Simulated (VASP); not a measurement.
# AlRu: relaxation of cell and atoms with r2SCAN

Crystal: AlRu.

```
CELL_PARAMETERS angstrom
2.85071 0.00000 0.00000
0.00000 2.85071 0.00000
0.00000 0.00000 3.86603
ATOMIC_POSITIONS crystal
Al 0.50000 0.50000 0.50000
Ru 0.00000 0.00000 0.00000
```

The cell was built by a generator and needn't be a form met in nature.

```yaml
Program: VASP 6.6.1
Task: relaxation of cell and atoms
Functional: r2SCAN
Potentials_or_basis: VASP PAW PBE potentials, release 64 (Al, Ru_pv)
Cutoff: 600 eV
k_mesh: 9 × 9 × 7
Occupations: methfessel-paxton, width 0.1 eV
Spin: no spin polarisation
Further_INCAR_settings: ALGO = Normal; EDIFF = 1e-07; IBRION = 2; EDIFFG = -0.01; NSW = 60; ISIF = 3
```

```
Relaxed volume                         : 13.26 Å³/atom
Relaxed cell                           : a = 2.994 Å, b = 2.994 Å, c = 2.957 Å, α = 90.00°, β = 90.00°, γ = 90.00°
Space group after relaxing (to 0.05 Å) : Pm-3m (No. 221)
Energy gained by relaxing              : 488.9 meV/atom
Ionic steps                            : 13
Pressure after relaxing                : 0.0 GPa
Band gap on the k mesh                 : none (metal or under the smearing width)
```

Stress tensor (GPa, compression positive):
```
0.02 0.00 0.00
0.00 0.02 0.00
0.00 0.00 0.11
```

Step by step:
```
step  energy change (eV)  largest force (eV/Å)  pressure (GPa)  volume (Å³)
   1              0.0000                0.0000          -21.00        31.42
   2              0.1510                0.0000           53.08        22.92
   3             -0.3611                0.0000            2.15        27.10
   4             -0.6249                0.0000            3.07        26.62
   5             -0.9311                0.0000            9.11        25.57
   6             -0.9299                0.0000           12.37        25.23
   7             -0.9029                0.0000           -7.43        27.58
   8             -0.9678                0.0000            2.71        26.22
   9             -0.9776                0.0000            0.07        26.51
  10             -0.9777                0.0000           -0.24        26.55
  11             -0.9777                0.0000           -0.18        26.54
  12             -0.9778                0.0000            0.08        26.51
  13             -0.9778                0.0000            0.05        26.51
```

Final structure:
```cif
data_structure
_symmetry_space_group_name_H-M 'P 1'
_symmetry_Int_Tables_number 1
_cell_length_a 2.9943
_cell_length_b 2.9943
_cell_length_c 2.9570
_cell_angle_alpha 90.000
_cell_angle_beta 90.000
_cell_angle_gamma 90.000
_cell_volume 26.51
loop_
_atom_site_label
_atom_site_type_symbol
_atom_site_fract_x
_atom_site_fract_y
_atom_site_fract_z
_atom_site_occupancy
Al1 Al 0.50000 0.50000 0.50000 1
Ru1 Ru 0.00000 0.00000 0.00000 1
```

Levels at points of the mesh, in eV from the Fermi level:
```
           k point  band 7  band 8  band 9  band 10  band 11  band 12
(0.00, 0.00, 0.00)    0.18    0.25    0.25     6.48     6.48     6.90
```

Wall time 7 min on 1 thread of Intel(R) Xeon(R) 6975P-C (Granite Rapids) (shared host), peak memory 0.17 GiB.

Caveat: the volume moved by over 15 % at a fixed basis, so the end points are rough; the PAW data sets were made with another functional, which shifts forces and pressure a little.
